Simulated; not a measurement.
**Structure optimisation: manganese, diamond**

The calculation used DFT, RPBE, plane waves (420 eV) with PAW, scalar-relativistic. (PAW data from PBE, frozen cores regenerated.)

k-point mesh 11×11×11, Fermi-Dirac smearing 0.05 eV, starting moments 3.00 ×2 μB. Cell and atoms relax.

Starting structure:

```
CELL_PARAMETERS angstrom
0.00000 2.51257 2.51257
2.51257 0.00000 2.51257
2.51257 2.51257 0.00000
ATOMIC_POSITIONS crystal
Mn 0.12500 0.12500 0.12500
Mn 0.87500 0.87500 0.87500
```

Q: What cell does the relaxation end in?

A: Fd-3m with a = 4.992 Å; 15.55 Å³ per atom against 15.86 at the start (-1.9 %).

Q: How much energy does the relaxation gain?

A: 2.4 meV per atom.

Path of the relaxation (the plane waves are chosen anew near the end, which can shift the energy a little):

| step | E − E(final) (meV/atom) | V (Å³/atom) | P (GPa) | max force (eV/Å) |
| --- | --- | --- | --- | --- |
| 0 | 2.45 | 15.862 | -2.53 | 0.000 |
| 1 | 0.32 | 15.674 | -1.00 | 0.000 |
| 2 | -0.08 | 15.553 | 0.03 | 0.000 |
| 3 | 0.00 | 15.553 | 0.04 | 0.000 |

Q: Which magnetic state does it end in?

A: non-magnetic.

Time and hardware: the RPBE relaxation behind this (2 atoms in its input) needed 11 s on 2 threads of Arm Neoverse V1. The host was shared, so the time is rough. The program was a development build.
